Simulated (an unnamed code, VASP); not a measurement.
## One cell, several codes and potentials: MnAl

System: MnAl (CsCl type, first atom moved by 0.06 Å along [111]), 2 atoms in the cell.

```yaml
crystal:
  lattice:
    - [2.94000, 0.00000, 0.00000]
    - [0.00000, 2.94000, 0.00000]
    - [0.00000, 0.00000, 2.94000]
  atoms:
    - { symbol: Mn, position: [0.01178, 0.01178, 0.01178] }
    - { symbol: Al, position: [0.50000, 0.50000, 0.50000] }
```
Lattice in Å, positions in fractions of it.

All runs use HSE06; k-mesh 4×4×4 Γ-centred; Fermi–Dirac smearing of 0.1 eV; no spin polarisation. Exact exchange at q = 0 is regularized (HFRCUT = 0 in VASP). VASP pressures are printed at a fixed basis; the unnamed code's pressures include its basis correction. The all-electron reference is a plane-wave run on PAW datasets generated for this crystal and functional, not LAPW.

```
                          run  pressure (GPa)  Fx on Mn1 (eV/Å)
  unnamed-code PAW hard set, 700 eV          -11.85            -0.191
 the unnamed code with JTH PAW, 1290 eV          -11.73            -0.194
       VASP, Mn_pv/Al, 351 eV          -12.29            -0.192
Unnamed-code PAW soft set 1, 420 eV          -11.85            -0.191
 the unnamed code hand-made PAW, 900 eV          -11.82            -0.191
```

(1) What does the all-electron calculation give for these quantities?

## Answers

(1) Unnamed-code all-electron PAW datasets made for this crystal, 310 eV: pressure -11.83 GPa, Fx on Mn1 -0.190 eV/Å. All forces:

```csv
atom,Fx (eV/Å),Fy (eV/Å),Fz (eV/Å)
Mn1,-0.190,-0.190,-0.190
Al2,0.190,0.190,0.190
```

The k-mesh is coarse, so these values belong to this mesh and can lie far from the converged ones. This cubic structure is a model: it isn't the usual form of the substance at ambient conditions, and such phases are metastable or hypothetical. Spin polarisation is left out, and a magnetic state may lie lower. Potentials made with PBE were used with another functional (at least in: unnamed-code PAW hard set, 700 eV; the unnamed code with JTH PAW, 1290 eV; VASP, Mn_pv/Al, 351 eV).
